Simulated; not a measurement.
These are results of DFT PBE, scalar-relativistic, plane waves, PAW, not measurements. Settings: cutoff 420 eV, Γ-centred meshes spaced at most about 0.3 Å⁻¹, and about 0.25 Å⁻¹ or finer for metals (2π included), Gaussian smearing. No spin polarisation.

Each guess is relaxed in cell and atoms at zero pressure, on a coarse mesh first where it starts far from rest and then on a converged one. The steps can't lower the symmetry of the start, but it can rise. Energies are static (0 K, no zero-point motion).

Two unrelaxed guesses for Mg₂ZnTe₃:

A.

```
CELL_PARAMETERS angstrom
3.13326 1.80899 4.89913
-3.13326 1.80899 4.89913
0.00000 -3.61798 4.89913
ATOMIC_POSITIONS crystal
Mg 0.62641 0.62641 0.62641
Mg 0.37359 0.37359 0.37359
Zn 0.00000 0.00000 0.00000
Te 0.00000 0.50000 0.00000
Te 0.50000 0.00000 0.00000
Te 0.00000 0.00000 0.50000
```

B.

```
CELL_PARAMETERS angstrom
4.82341 0.00000 0.00000
-2.41171 4.17720 0.00000
0.00000 0.00000 7.25910
ATOMIC_POSITIONS crystal
Mg 0.00000 0.00000 0.68894
Mg 0.00000 0.00000 0.31106
Zn 0.33333 0.66667 0.00000
Te 0.33333 0.66667 0.66689
Te 0.33333 0.66667 0.33311
Te 0.00000 0.00000 0.00000
```

Question: Where do they end, and which end is lower?

Answer: B ends lower, by 0.46 eV/atom. A: R-3m at 27.8 Å³/atom → R-3m at 29.4 Å³/atom; B: P-6m2 at 24.4 Å³/atom → P-6m2 at 37.8 Å³/atom. Counting Te atoms around Mg and Zn (those within 1.25 times the shortest such distance or 1.15 times the sum of covalent radii, 1.27 where that leaves under three; a plus sign parts nearer from farther groups), the end of A has Mg 3, Zn 6 and the end of B has Mg 3+1, Zn 3. End of A. Conventional cell: a = 7.678 Å, c = 10.381 Å. Mg has 3 Te at 2.89 Å, 1 Mg at 3.21 Å and 1 Zn at 3.58 Å; Zn is surrounded by 6 Te at 2.81 Å and 2 Mg at 3.58 Å; Te is surrounded by 2 Zn at 2.81 Å and 2 Mg at 2.89 Å. End of B. Conventional cell: a = 4.672 Å, c = 12.013 Å. Mg has 3 Te at 2.73 Å and 1 Te at 3.00 Å; Zn has 3 Te at 2.70 Å and 2 Te at 3.45 Å; Te on a site of symmetry 3m has 3 Mg at 2.73 Å and 1 Zn at 3.45 Å; 1 more site not described.

Ends held by symmetry can be saddle points. Neither end is the lowest form computed: that has Mg and Zn ordered on wurtzite sites, space group P6_3mc (No. 186) and lies 173 meV/atom below the better end. Weakly bound directions are ill-defined at this level, which has no dispersion term (P-6m2), and this can change margins and order among such cells. Spin–orbit coupling, which can matter for Te, is left out. Some types were kept out of the candidates beforehand, so the set may lack a known form.
